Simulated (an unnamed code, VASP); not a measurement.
One calculation of CO2, two programs

```
C O
1.0
     0.00000    2.25112    2.25112
     2.25112    0.00000    2.25112
     2.25112    2.25112    0.00000
C O
1 2
Direct
  0.00000 0.00000 0.00000
  0.25000 0.25000 0.25000
  0.75000 0.75000 0.75000
```

The cell was built by a generator and needn't be a form met in nature.

Alike in both runs: functional PBE; k mesh 7 × 7 × 7; no spin polarisation.

The unnamed code relaxed the structure, and its values are those at the end. VASP's run is a single point on that final structure, the one shown.

|  | VASP | unnamed code |
| --- | --- | --- |
| version | VASP 6.6.1 | unnamed code |
| potentials or method | VASP PAW PBE potentials, release 64 (C, O) | PAW plane waves |
| plane-wave cutoff (eV) | 520 | 420 |
| occupations | fermi-dirac, width 0.1 eV | fermi-dirac |
| valence electrons in the cell | 16 | 16 |

```tsv
	VASP	unnamed code	unnamed code less VASP
gap on the k mesh at the Fermi level (eV)	none	none	-
pressure (GPa)	-0.2	0.0	+0.16
```

A gap of «none» marks a metal or a gap that the smearing closes.
